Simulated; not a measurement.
Two states of NiCl2

```xyz
6
Lattice="5.1365 3.0399 0.0205 -1.6812 2.9861 0.0090 -0.0059 -1.9769 5.7143" Properties=species:S:1:pos:R:3 pbc="T T T"
Ni   -1.6317    2.9696    0.0802
Ni    1.4501    2.8978    0.1616
Cl   -0.2061    0.0885    4.1863
Cl    1.9591    3.1547    4.1398
Cl    1.5258    1.0712    1.4228
Cl    3.6473    3.9463    1.4243
```

Single point with r2SCAN, with U_eff = 3.66 eV on Ni d, V = 0.46 eV between Ni d and Cl p within 2.665 Å (all-electron-ortho-atomic projectors). Cutoff 500 eV, PAW datasets, 3×6×3 (shifted by 0.5, 0.5, 0.5 steps) k mesh, fermi-dirac filling (width 0.1 eV).

State A: Ni1 up, Ni2 down (collinear spin). State B: Ni1 down, Ni2 down (collinear spin).

Q: Compare the two self-consistent states.

A: State B is lower by 1.0 meV an atom at zero smearing.

| state | free energy (meV/atom) | largest moment in a small sphere (μB) | net moment (μB/cell) | gap on mesh (eV) | pressure (GPa) | largest force (eV/Å) |
| --- | --- | --- | --- | --- | --- | --- |
| A | 1.0 | 1.69 | 0.00 | 2.22 | 1.8 | 2.35 |
| B | 0.0 | 1.68 | 4.00 | 2.18 | 1.8 | 2.35 |

Origin: a strained cell with displaced atoms, so it need not be a known compound. Caveats: an odd or shifted mesh can miss the band edges, so this level's true gap may be smaller; atoms or cell far from equilibrium; gaps of Fe, Co and Ni magnets come out low on these datasets.

Cost: of two timed runs behind this (inputs of 6 atoms), the shorter took 2.1 min of wall time and the longer 2.2 min, on one thread (processor not recorded). The program was a development build.
